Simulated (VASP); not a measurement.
# Settings for Re: band structure

Re, Fm-3m (no. 225), 1 atom in the cell. PBE; PAW potentials Re (PBE set). VASP 6.6.1.

Wanted: band energies at the path's corners within 0.02 eV.

What the run is for: bands; Route: KPOINTS_OPT.

Band energies at the path's corners: the two highest filled and two next bands alone, counted from the Fermi level of the mesh, whose own shifts they hold.

POSCAR:
```
Re
1.0
    0.0000000000      1.9750000000      1.9750000000
    1.9750000000      0.0000000000      1.9750000000
    1.9750000000      1.9750000000      0.0000000000
Re
1
Direct
    0.0000000000      0.0000000000      0.0000000000
```

The series start from Plane-wave cutoff (eV): 260; Smearing width (eV): 0.03; k-point mesh: 13 × 13 × 13; Bands in all (NBANDS): 18; Aspherical gradient terms in the spheres (LASPH): yes; Highest l that the mixer handles (LMAXMIX): 4. Each series keeps the choices made before it, and each single choice may use up half of a tolerance.

## Plane-wave cutoff (eV)

| Plane-wave cutoff (eV) | Band energies at the path's corners, largest deviation (eV) | Time (s) |
|---|---|---|
| 180 | 1.239 | 7.3 |
| 220 | 0.012 | 9.3 |
| 260 | 0.015 | 11 |
| 290 | 0.010 | 11 |
| 360 | 0.001 | 22 |
| 450 | 0.000 | 29 |
| 500 (reference) | 0.000 | 30 |

Chosen: 290, the loosest value from which every tighter one stays within half of the tolerance.

## Smearing width (eV)

| Smearing width (eV) | Band energies at the path's corners, largest deviation (eV) | Time (s) |
|---|---|---|
| 0.15 | crashed | 18 |
| 0.1 | 0.035 | 11 |
| 0.07 | 0.022 | 11 |
| 0.05 | 0.013 | 11 |
| 0.03 | 0.004 | 11 |
| 0.02 (reference) | 0.000 | 11 |

Chosen: 0.03.

These runs use the 13 × 13 × 13 mesh, and narrower widths need denser meshes.

VASP's message at the runs that stop: EDDAV: Call to ZHEGV failed. Returncode = 16 2 16.

## k-point mesh

| k-point mesh | Band energies at the path's corners, largest deviation (eV) | Time (s) |
|---|---|---|
| 5 × 5 × 5 | 0.256 | 6.1 |
| 7 × 7 × 7 | 0.036 | 6.9 |
| 8 × 8 × 8 | 0.185 | 7.1 |
| 10 × 10 × 10 | 0.047 | 8.4 |
| 13 × 13 × 13 | 0.039 | 11 |
| 16 × 16 × 16 | 0.017 | 15 |
| 19 × 19 × 19 | 0.004 | 20 |
| 23 × 23 × 23 | 0.006 | 32 |
| 27 × 27 × 27 (reference) | 0.000 | 40 |

Chosen: 19 × 19 × 19.

## Bands in all (NBANDS)

| Bands in all (NBANDS) | Band energies at the path's corners, largest deviation (eV) | Time (s) |
|---|---|---|
| 9 | 0.000 | 10 |
| 10 | 0.000 | 12 |
| 11 | 0.000 | 12 |
| 13 | 0.000 | 13 |
| 18 | 0.000 | 20 |
| 28 (reference) | 0.000 | 26 |

Chosen: 9.

## Aspherical gradient terms in the spheres (LASPH)

| Aspherical gradient terms in the spheres (LASPH) | Band energies at the path's corners, largest deviation (eV) | Time (s) |
|---|---|---|
| yes | 0.000 | 10 |
| no | 0.004 | 10 |

Chosen: yes; no other choice that stays within half of the tolerance saves 30 % of the time.

## Highest l that the mixer handles (LMAXMIX)

| Highest l that the mixer handles (LMAXMIX) | Band energies at the path's corners, largest deviation (eV) | Time (s) |
|---|---|---|
| 4 | 0.000 | 10 |
| 2 | 0.000 | 11 |
| 6 | 0.000 | 11 |

Chosen: 4.

## All choices together

| Input | Band energies at the path's corners, largest deviation (eV) | Time (s) |
|---|---|---|
| the program's defaults (naive) | 0.331 | 2.6 |
| chosen settings | 0.011 | 10 |
| reference settings throughout | 0.000 | 164 |

The tolerance is met.

## The input

INCAR:
```
GGA = PE
ISMEAR = -1
SIGMA = 0.03
LWAVE = False
LCHARG = False
NBANDS = 9
PREC = Accurate
LASPH = True
LREAL = False
ALGO = Normal
EDIFF = 1E-6
NELM = 120
GGA_COMPAT = False
ENCUT = 290
LMAXMIX = 4
```

KPOINTS:
```
Automatic mesh
0
Gamma
  19 19 19
  0 0 0
```

KPOINTS_OPT:
```
path GXWKGLUWLK,UX
12
line-mode
reciprocal
 0.0000000000  0.0000000000  0.0000000000  G
 0.5000000000  0.0000000000  0.5000000000  X

 0.5000000000  0.0000000000  0.5000000000  X
 0.5000000000  0.2500000000  0.7500000000  W

 0.5000000000  0.2500000000  0.7500000000  W
 0.3750000000  0.3750000000  0.7500000000  K

 0.3750000000  0.3750000000  0.7500000000  K
 0.0000000000  0.0000000000  0.0000000000  G

 0.0000000000  0.0000000000  0.0000000000  G
 0.5000000000  0.5000000000  0.5000000000  L

 0.5000000000  0.5000000000  0.5000000000  L
 0.6250000000  0.2500000000  0.6250000000  U

 0.6250000000  0.2500000000  0.6250000000  U
 0.5000000000  0.2500000000  0.7500000000  W

 0.5000000000  0.2500000000  0.7500000000  W
 0.5000000000  0.5000000000  0.5000000000  L

 0.5000000000  0.5000000000  0.5000000000  L
 0.3750000000  0.3750000000  0.7500000000  K

 0.6250000000  0.2500000000  0.6250000000  U
 0.5000000000  0.0000000000  0.5000000000  X
```

Commands:
```
cat potpaw_PBE.64/Re/POTCAR > POTCAR
mpirun -np 1 vasp_std > vasp.out
```

Limits: Spin-orbit coupling is off, though it shifts bands of the heavy elements by a tenth of an eV or more.

The chosen input took VASP 6.6.1 10 s on 1 core (Intel Xeon Platinum 8259CL @ 2.50GHz (Skylake/Cascade Lake)), a shared host.

## An input that fails: mixing far too strong

VASP's message: ERROR FEXCP: supplied Exchange-correletion table is too small, maximal index : 4109.

Changes against the starting input:
```
- NELM = 120
+ NELM = 99
+ IMIX = 1
+ AMIX = 2.0
+ BMIX = 0.0001
```
